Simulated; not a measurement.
BeBr2: from a first guess to the relaxed fluorite type

First guess:

```xyz
3
Lattice="0.0000 2.5757 2.5757 2.5757 0.0000 2.5757 2.5757 2.5757 0.0000" Properties=species:S:1:pos:R:3 pbc="T T T"
Be    0.0000    0.0000    0.0000
Br    1.2878    1.2878    1.2878
Br    3.8635    3.8635    3.8635
```

These are results of DFT, PBE, PAW with the program's default frozen-core files, scalar-relativistic, not measurements.

Cell and atoms relax within the symmetry of the start on a 12×12×12 k mesh with 0.03 eV Fermi–Dirac smearing.

The start is built from a prototype, known or not as a phase of this compound; the cutoff is 420 eV.

**Question.** What is the pressure of the first guess?

**Answer.** 116.9 GPa.

**Question.** What does it relax to?

**Answer.** a = 6.484 Å, b = 6.484 Å, c = 6.484 Å, α = 90.00°, β = 90.00°, γ = 90.00° (conventional cell), 22.72 Å³ per atom:
Space group Fm-3m (No. 225). a = 6.484 Å, b = 6.484 Å, c = 6.484 Å, α = 90.00°, β = 90.00°, γ = 90.00°
```tsv
atom	site	symmetry	x	y	z
Be	4a	m-3m	0.0000	0.0000	0.0000
Br	8c	-43m	0.2500	0.7500	0.7500
```

**Question.** How much energy does the relaxation release?

**Answer.** 2496 meV/atom.

Time and hardware: the run behind this (3 atoms in its input) took 21 s (wall time) on one thread (processor not recorded). The program was a development build.
